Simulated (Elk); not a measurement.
# HoN (Pm-3m) in Elk: a series of runs, part 2 of 2

Elk 11.2.3 (patched build). The steps go on from the part before.

## 3. Bands dos, PBEsol, collinear spin, ferromagnetic start

The input, elk.in:

```
tasks
  0
  21
  10

xctype
  22

rgkmax
  8.0

gmaxvr
  14.0

lmaxapw
  9

lmaxo
  8

nrmtscf
  1.5

nempty
  12

epspot
  1e-06

epsengy
  1e-05

maxscl
  120

stype
  3

swidth
  0.001837466

spinpol
  .true.

reducebf
  0.5

wplot
  200 100 1
  -0.6 0.5

plot1d
  6 80
  0.0 0.0 0.0
  0.0 0.5 0.0
  0.5 0.5 0.0
  0.0 0.0 0.0
  0.5 0.5 0.5
  0.0 0.5 0.0

sppath
  './'

avec
  5.57320782006 0.00000000000 0.00000000000
  0.00000000000 5.57320782006 0.00000000000
  0.00000000000 0.00000000000 5.57320782006

atoms
  2
  'Ho.in'
  1
  0.0000000000 0.0000000000 0.0000000000   0.000 0.000 4.000
  'N.in'
  1
  0.5000000000 0.5000000000 0.5000000000   0.000 0.000 0.000

ngridk
  7 7 7
```

The input, Ho.in:

```
 'Ho'                                       : spsymb
 'holmium'                                  : spname
  -67.0000                                  : spzn
   300649.5814                              : spmass
  0.244339E-06    2.6100    51.3086    700    : rminsp, rmt, rmaxsp, nrmt
  20                                        : nstsp
   1   0   1   2.00000  T                   : nsp, lsp, ksp, occsp, spcore
   2   0   1   2.00000  T
   2   1   1   2.00000  T
   2   1   2   4.00000  T
   3   0   1   2.00000  T
   3   1   1   2.00000  T
   3   1   2   4.00000  T
   3   2   2   4.00000  T
   3   2   3   6.00000  T
   4   0   1   2.00000  T
   4   1   1   2.00000  T
   4   1   2   4.00000  T
   4   2   2   4.00000  T
   4   2   3   6.00000  T
   4   3   3   6.00000  F
   4   3   4   5.00000  F
   5   0   1   2.00000  F
   5   1   1   2.00000  F
   5   1   2   4.00000  F
   6   0   1   2.00000  F
   1                                        : apword
    0.1500   0  F                           : apwe0, apwdm, apwve
   0                                        : nlx
   7                                        : nlorb
   0   2                                    : lorbl, lorbord
    0.1500   0  F                           : lorbe0, lorbdm, lorbve
    0.1500   1  F
   1   2                                    : lorbl, lorbord
    0.1500   0  F                           : lorbe0, lorbdm, lorbve
    0.1500   1  F
   2   2                                    : lorbl, lorbord
    0.1500   0  F                           : lorbe0, lorbdm, lorbve
    0.1500   1  F
   3   2                                    : lorbl, lorbord
    0.1500   0  F                           : lorbe0, lorbdm, lorbve
    0.1500   1  F
   3   2                                    : lorbl, lorbord
    0.1500   0  F                           : lorbe0, lorbdm, lorbve
   -0.1044   0  T
   0   2                                    : lorbl, lorbord
    0.1500   0  F                           : lorbe0, lorbdm, lorbve
   -1.8527   0  T
   1   2                                    : lorbl, lorbord
    0.1500   0  F                           : lorbe0, lorbdm, lorbve
   -0.9014   0  T
```

The input, N.in:

```
 'N'                                        : spsymb
 'nitrogen'                                 : spname
  -7.00000                                  : spzn
   25532.65216                              : spmass
  0.755929E-06    1.6800    34.9411    300    : rminsp, rmt, rmaxsp, nrmt
   4                                        : nstsp
   1   0   1   2.00000  T                   : nsp, lsp, ksp, occsp, spcore
   2   0   1   2.00000  F
   2   1   1   1.00000  F
   2   1   2   2.00000  F
   1                                        : apword
    0.1500   0  F                           : apwe0, apwdm, apwve
   0                                        : nlx
   3                                        : nlorb
   0   2                                    : lorbl, lorbord
    0.1500   0  F                           : lorbe0, lorbdm, lorbve
    0.1500   1  F
   1   2                                    : lorbl, lorbord
    0.1500   0  F                           : lorbe0, lorbdm, lorbve
    0.1500   1  F
   0   2                                    : lorbl, lorbord
    0.1500   0  F                           : lorbe0, lorbdm, lorbve
   -0.6770   0  T
```

Potentials or basis: APW+lo.

Launch:

```bash
OMP_NUM_THREADS=2 elk
```

INFO.OUT:

```text
┌─────────────────────────┐
│ Elk code version 11.2.3 │
└─────────────────────────┘

All units are atomic (Hartree, Bohr, etc.)

┌─────────────────────────────────────────────────┐
│ Ground-state run starting from atomic densities │
└─────────────────────────────────────────────────┘

Lattice vectors :
   5.573207820       0.000000000       0.000000000
   0.000000000       5.573207820       0.000000000
   0.000000000       0.000000000       5.573207820

Reciprocal lattice vectors :
   1.127391174       0.000000000       0.000000000
   0.000000000       1.127391174       0.000000000
   0.000000000       0.000000000       1.127391174

Unit cell volume      :    173.1074319
Brillouin zone volume :    1.432926425

Muffin-tin inner radius fraction :   0.1000000000E-01

Nuclei treated as point charges

Species : 1 (Ho)
 parameters loaded from : Ho.in
 name : holmium
 nuclear charge    :   -67.00000000
 electronic charge :    67.00000000
 atomic mass :    300649.5814
 muffin-tin radius :    2.610000000
 number of radial points in muffin-tin :   1049
 inner part over the whole radius :   0.9987285834E-02
 number on inner part of muffin-tin    :    758
 approximate nuclear radius :   0.9754464560E-04
 number of mesh points to nuclear radius :    405
 atomic positions (lattice), magnetic fields (Cartesian) :
  1 :   0.00000000  0.00000000  0.00000000    0.00000000  0.00000000  4.00000000

Species : 2 (N)
 parameters loaded from : N.in
 name : nitrogen
 nuclear charge    :   -7.000000000
 electronic charge :    7.000000000
 atomic mass :    25532.65216
 muffin-tin radius :    1.680000000
 number of radial points in muffin-tin :    449
 inner part over the whole radius :   0.9788312409E-02
 number on inner part of muffin-tin    :    311
 approximate nuclear radius :   0.4939692610E-04
 number of mesh points to nuclear radius :    138
 atomic positions (lattice), magnetic fields (Cartesian) :
  1 :   0.50000000  0.50000000  0.50000000    0.00000000  0.00000000  0.00000000
[... 87 lines left out ...]
 xc effective B-field        :    -0.68536206163270
 external B-field            :      0.0000000000000
 exchange                    :     -265.07336216166
 correlation                 :     -4.6022090382443
 electron entropic           :    -0.46979234554483E-03
[... 25 lines left out ...]
Moments :
 interstitial                :  -0.1949832219
 muffin-tins
  species : 1 (Ho)
   atom 1                    :   -7.199591475
  species : 2 (N)
   atom 1                    :  -0.3098491873E-01
 total in muffin-tins        :   -7.230576393
 total moment                :   -7.425559615

┌─────────────────┐
│ Loop number : 2 │
└─────────────────┘

Energies :
 Fermi                       :     0.44414720863035
 sum of occupied eigenvalues :     -7764.0560468355
 electron kinetic            :      13866.269484858
 core electron kinetic       :      13613.988573862
 Coulomb                     :     -26273.441221607
 Coulomb potential           :     -21457.858065711
 nuclear-nuclear             :     -1222.6236875869
 electron-nuclear            :     -28668.771647759
 Madelung                    :     -15544.512188752
 xc potential                :     -171.77471779259
 xc effective B-field        :    -0.67076404379531
 external B-field            :      0.0000000000000
 exchange                    :     -265.30670250927
 correlation                 :     -4.6061747754786
 electron entropic           :    -0.71390965781166E-03
[... 25 lines left out ...]
Moments :
 interstitial                :  -0.1601782342
 muffin-tins
  species : 1 (Ho)
   atom 1                    :   -7.075674997
  species : 2 (N)
   atom 1                    :  -0.2101330511E-01
 total in muffin-tins        :   -7.096688302
 total moment                :   -7.256866537

RMS change in Kohn-Sham potential (target) :    3.353313533     (  0.1000000000E-05)
Absolute change in total energy (target)   :    3.229898915     (  0.1000000000E-04)

[... 26 loops left out; their totals and residuals stand in TOTENERGY.OUT and RMSDVS.OUT ...]

┌──────────────────┐
│ Loop number : 29 │
└──────────────────┘

Energies :
 Fermi                       :     0.40084057754748
 sum of occupied eigenvalues :     -7764.5555150526
 electron kinetic            :      13944.705722547
 core electron kinetic       :      13617.887817400
 Coulomb                     :     -26349.333263828
 Coulomb potential           :     -21348.051177217
 nuclear-nuclear             :     -1222.6236875869
 electron-nuclear            :     -28930.145190199
 Madelung                    :     -15675.307675220
 xc potential                :     -360.97435372591
 xc effective B-field        :    -0.23570683911330
 external B-field            :      0.0000000000000
 exchange                    :     -269.77007028762
 correlation                 :     -4.6869270068813
 electron entropic           :    -0.88844101118275E-03
[... 25 lines left out ...]
Moments :
 interstitial                :   0.5063500834E-01
 muffin-tins
  species : 1 (Ho)
   atom 1                    :    3.667859307
  species : 2 (N)
   atom 1                    :   0.2405407023
 total in muffin-tins        :    3.908400009
 total moment                :    3.959035018

RMS change in Kohn-Sham potential (target) :   0.9050093578E-06 (  0.1000000000E-05)
Absolute change in total energy (target)   :   0.9251110896E-05 (  0.1000000000E-04)

Convergence targets achieved

┌──────────────────┐
│ Loop number : 30 │
└──────────────────┘

Energies :
 Fermi                       :     0.40084048150336
 sum of occupied eigenvalues :     -7764.5555077731
 electron kinetic            :      13944.705754585
 core electron kinetic       :      13617.887829041
 Coulomb                     :     -26349.333285640
 Coulomb potential           :     -21348.051144147
 nuclear-nuclear             :     -1222.6236875869
 electron-nuclear            :     -28930.145267124
 Madelung                    :     -15675.307713566
 xc potential                :     -360.97441159601
 xc effective B-field        :    -0.23570668040538
 external B-field            :      0.0000000000000
 exchange                    :     -269.77007146854
 correlation                 :     -4.6869270327025
 electron entropic           :    -0.88843894709377E-03
[... 25 lines left out ...]
Moments :
 interstitial                :   0.5063416430E-01
 muffin-tins
  species : 1 (Ho)
   atom 1                    :    3.667855182
  species : 2 (N)
   atom 1                    :   0.2405442038
 total in muffin-tins        :    3.908399386
 total moment                :    3.959033550

┌──────────────────────────────┐
│ Self-consistent loop stopped │
└──────────────────────────────┘

Wrote STATE.OUT
```

stdout:

```text
┌─────────────────────────────────┐
│ Elk code version 11.2.3 started │
└─────────────────────────────────┘

Info(readinput): the functional depends on the density's gradient
 twice the muffin-tin radial points are taken where nrmtscf is not given

┌──────────────────┐
│ Current task : 0 │
└──────────────────┘

┌───────────────────┐
│ Current task : 21 │
└───────────────────┘

Info(bandstr):
 Band structure plot written to BAND_Sss_Aaaaa.OUT
 for all species and atoms

 Columns in the file are :
  distance, eigenvalue, total atomic character, l character (l = 0...3)

 Fermi energy is at zero in plot

 Vertex location lines written to BANDLINES.OUT

┌───────────────────┐
│ Current task : 10 │
└───────────────────┘

Info(writedos):
 Total density of states written to TDOS.OUT

 Partial density of states written to PDOS_Sss_Aaaaa.OUT
 for all species and atoms

 Spin-quantisation axis :    0.000000000       0.000000000       1.000000000

 Eigenvalues of a random matrix symmetrised with the site
 symmetries in the Yₗₘ basis written to ELMIREP.OUT for all
 species and atoms. Degenerate eigenvalues correspond to
 irreducible representations of each site symmetry group

 Interstitial density of states written to IDOS.OUT

 Fermi energy is at zero in plots

 DOS units are states/Hartree/unit cell

┌──────────────────┐
│ Elk code stopped │
└──────────────────┘
```

BANDLINES.OUT:

```text
0.000000000      -3.571255652
   0.000000000       3.657503542

  0.5636955870      -3.571255652
  0.5636955870       3.657503542

   1.127391174      -3.571255652
   1.127391174       3.657503542

   1.924577118      -3.571255652
   1.924577118       3.657503542

   2.900926515      -3.571255652
   2.900926515       3.657503542

   3.698112459      -3.571255652
   3.698112459       3.657503542
```

It took 96 s on 2 threads of Arm Neoverse V2, shared host; peak memory 0.26 GiB.

What came out:

```yaml
Free_energy: -345015.4906 eV
Band_gap_along_the_path: none (metal or under the smearing width)
Net_moment: 3.96 μB per cell
Site_moments: Ho +3.67; N +0.24 μB
Density_of_states_at_the_Fermi_level: 2.62 states/eV per cell
```

Levels at the corners of the path, in eV from the Fermi level:
Spin up:
| point | band 13 | band 14 | band 15 | band 16 | band 17 | band 18 |
| --- | --- | --- | --- | --- | --- | --- |
| Γ | -0.28 | -0.28 | 0.05 | 0.05 | 0.05 | 4.76 |
| X | -2.29 | -1.54 | -1.54 | 1.01 | 7.00 | 8.52 |
| M | -1.92 | -1.90 | 0.39 | 1.06 | 3.76 | 5.08 |
| Γ | -0.28 | -0.28 | 0.05 | 0.05 | 0.05 | 4.76 |
| R | -2.47 | -2.44 | -2.43 | 8.68 | 8.68 | 8.68 |
| X | -2.29 | -1.54 | -1.54 | 1.01 | 7.00 | 8.52 |
Spin down:
| point | band 8 | band 9 | band 10 | band 11 | band 12 | band 13 | band 14 | band 15 |
| --- | --- | --- | --- | --- | --- | --- | --- | --- |
| Γ | -0.86 | -0.31 | -0.08 | -0.08 | 0.33 | 0.37 | 0.40 | 1.03 |
| X | -1.13 | -0.37 | -0.33 | -0.07 | -0.05 | 0.10 | 0.51 | 0.55 |
| M | -1.17 | -0.21 | -0.20 | 0.05 | 0.64 | 0.65 | 0.70 | 1.30 |
| Γ | -0.86 | -0.31 | -0.08 | -0.08 | 0.33 | 0.37 | 0.40 | 1.03 |
| R | -4.85 | -0.25 | -0.24 | -0.23 | -0.19 | 0.58 | 0.61 | 0.63 |
| X | -1.13 | -0.37 | -0.33 | -0.07 | -0.05 | 0.10 | 0.51 | 0.55 |

States per cell in windows of 1 eV (zero at the Fermi level; states under -8 eV left out):
| from (eV) | up | down | Ho1_f_up | Ho1_f_down | Ho1_d_up | Ho1_d_down | N2_p_up | N2_p_down |
| --- | --- | --- | --- | --- | --- | --- | --- | --- |
| -8.0 | 0.00 | 0.00 | 0.00 | 0.00 | 0.00 | 0.00 | 0.00 | 0.00 |
| -7.0 | 0.00 | 0.00 | 0.00 | 0.00 | 0.00 | 0.00 | 0.00 | 0.00 |
| -6.0 | 0.01 | 0.00 | 0.00 | 0.00 | 0.00 | 0.00 | 0.00 | 0.00 |
| -5.0 | 0.71 | 0.20 | 0.13 | 0.00 | 0.07 | 0.03 | 0.22 | 0.07 |
| -4.0 | 3.45 | 0.92 | 2.77 | 0.03 | 0.07 | 0.10 | 0.29 | 0.36 |
| -3.0 | 4.27 | 0.59 | 3.71 | 0.06 | 0.06 | 0.05 | 0.26 | 0.25 |
| -2.0 | 0.94 | 1.18 | 0.26 | 0.34 | 0.08 | 0.08 | 0.35 | 0.46 |
| -1.0 | 0.62 | 3.22 | 0.09 | 2.96 | 0.05 | 0.07 | 0.32 | 0.07 |
| 0.0 | 0.06 | 3.88 | 0.00 | 3.47 | 0.03 | 0.04 | 0.01 | 0.22 |
| 1.0 | 0.33 | 0.23 | 0.01 | 0.03 | 0.21 | 0.12 | 0.02 | 0.02 |
| 2.0 | 0.39 | 0.47 | 0.01 | 0.03 | 0.23 | 0.27 | 0.02 | 0.03 |
| 3.0 | 0.15 | 0.17 | 0.00 | 0.01 | 0.09 | 0.10 | 0.01 | 0.01 |
| 4.0 | 0.35 | 0.19 | 0.01 | 0.01 | 0.20 | 0.10 | 0.02 | 0.02 |
| 5.0 | 1.04 | 0.72 | 0.02 | 0.02 | 0.61 | 0.41 | 0.06 | 0.04 |
| 6.0 | 0.70 | 0.96 | 0.01 | 0.02 | 0.36 | 0.51 | 0.08 | 0.08 |
| 7.0 | 0.88 | 0.57 | 0.01 | 0.01 | 0.53 | 0.31 | 0.16 | 0.09 |

Caveat: no other magnetic states were tried; the magnetic or orbital state may not be the lowest; spin-orbit coupling is left out, which moves the levels of the heavy elements; without U or exact exchange the f levels are misplaced, which can close gaps and shift moments and volumes. The state reached can hang on the start; a lower one may exist.
